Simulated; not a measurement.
Method: DFT PBE, scalar-relativistic, plane waves, PAW. Settings: cutoff 420 eV, Γ-centred meshes spaced at most about 0.3 Å⁻¹ (2π included), Gaussian smearing. No spin polarisation.

These are static total energies at zero pressure.

Compare these two cells of Cd4SeS3, each relaxed at this level.

A.

```
CELL_PARAMETERS angstrom
4.23973 0.00000 0.00000
0.00000 4.23973 0.00000
0.00000 0.00000 11.97736
ATOMIC_POSITIONS crystal
Cd 0.50000 0.00000 0.86561
Cd 0.50000 0.00000 0.37835
Cd 0.00000 0.50000 0.62165
Cd 0.00000 0.50000 0.13439
Se 0.00000 0.00000 0.00000
S 0.50000 0.50000 0.74352
S 0.50000 0.50000 0.25648
S 0.00000 0.00000 0.50000
```

B.

```
CELL_PARAMETERS angstrom
4.24147 0.00000 0.00000
-2.12073 3.67322 0.00000
0.00000 0.00000 13.82700
ATOMIC_POSITIONS crystal
Cd 0.33333 0.66667 0.00477
Cd 0.33333 0.66667 0.49427
Cd 0.66667 0.33333 0.24954
Cd 0.66667 0.33333 0.76043
Se 0.33333 0.66667 0.68851
S 0.33333 0.66667 0.19083
S 0.66667 0.33333 0.43562
S 0.66667 0.33333 0.94603
```

**Question.** Which form is favoured at zero pressure, and by what margin per atom?

**Answer.** They are level within the accuracy (1 meV/atom apart, with A the lower in these runs). A has Se and S ordered on zinc blende sites, space group P-4m2 (No. 115), 26.9 Å³/atom and a gap of 0.84 eV on its mesh; B has Se and S ordered on wurtzite sites, space group P3m1 (No. 156), 26.9 Å³/atom and a gap of 0.74 eV. In A, Cd on its first site is surrounded by 2 S at 2.58 Å and 2 Se at 2.66 Å; Se has 4 Cd at 2.66 Å; S on a site of symmetry 2mm has 4 Cd at 2.57–2.58 Å; 2 more sites not described. In B, around Cd on its first site lie 4 S at 2.57–2.58 Å; Se is surrounded by 4 Cd at 2.64–2.69 Å; S on its first site has 4 Cd at 2.57–2.58 Å; 5 more sites not described. Both come from invented guesses. Shaken at random and relaxed again, A came back. Checks on A: phonons real on a 2×2×1 q mesh, imaginary between its points (to 17i cm⁻¹, which can come from the interpolation). Checks on B: no imaginary mode on a 2×2×1 q mesh.

Kohn–Sham gaps at this level usually fall short of measured ones. Cells without such a test can be saddle points.
